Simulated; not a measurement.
The guess for ZnFeC6N6 was made by a generator: cyanide-bridged rock-salt net of two metals, 0 guest cations a cell (Fm-3m, No. 225). Lengths were set from tabulated atomic sizes, so they are only a guess.

Space group Fm-3m (No. 225). a = 10.234 Å, b = 10.234 Å, c = 10.234 Å, α = 90.00°, β = 90.00°, γ = 90.00°
```csv
atom,site,symmetry,x,y,z
Zn,4a,m-3m,0.0000,0.0000,0.0000
Fe,4b,m-3m,0.5000,0.0000,0.0000
C,24e,4m.m,0.1873,0.0000,0.0000
N,24e,4m.m,0.3016,0.0000,0.0000
```

Theory: DFT PBE, scalar-relativistic, plane waves, PAW. Cutoff 420 eV, Gaussian smearing, Γ-centred meshes. Cell and atoms relax first on a coarse mesh and then on a finer one. In between, the cell is made exact in the group found at 0.06 Å. In metals the finer mesh still leaves noise of several meV/atom or more. The steps can't lower the symmetry of their start. Collinear spin, starting moments Fe 4.0 μB.

A guess keeps its type if space group and coordination stay and the shape of the cell changes little (axis ratios within about 15 %, angles within 6°); the volume may change.

Problem. Does this structure survive the relaxation?

Solution. It keeps its type. The symmetry stays Fm-3m (No. 225). The volume per atom grows by 8.2 %, from 19.1 to 20.7 Å³. The shortest distance stays 1.17 Å (C–N). Counting neighbours within 15 % of an atom's shortest distance, the start has C 1, Fe 6, N 1, Zn 6 and the end C 1, Fe 6, N 1, Zn 6.

Energies over the elements count from the elements' standard structures at the same level (N₂ as a molecule), with no fitted energy shifts.

Problem. At what energy does it end?

Solution. +0.63 eV/atom. The separate elements lie lower, so it is unstable against them.

The last run used collinear spin, a 6×6×6 mesh for its 14-atom cell and Gaussian smearing of 0.10 eV. In such compounds of Fe a zero gap at this level may well be an artefact, since no Hubbard U is applied. The reference form of C is held partly by dispersion forces, which this level lacks. Another magnetic order may lie lower. A structure relaxed within its symmetry needn't be a true minimum.

Wall time of the runs with 14 atoms in the input, where recorded: PBE single point, 22 s; PBE cell relaxation (2 runs), 3 to 3.9 min each. They ran on one thread of AMD EPYC 7R13 (Zen 3). Launch command: `dft run input.yaml --threads 1 --pin off --max-ram 2560MiB --backend cpu --events-out ev --progress --plain --runs-dir out`. This isn't a like-for-like benchmark. The hosts were shared, and the program was a development build.
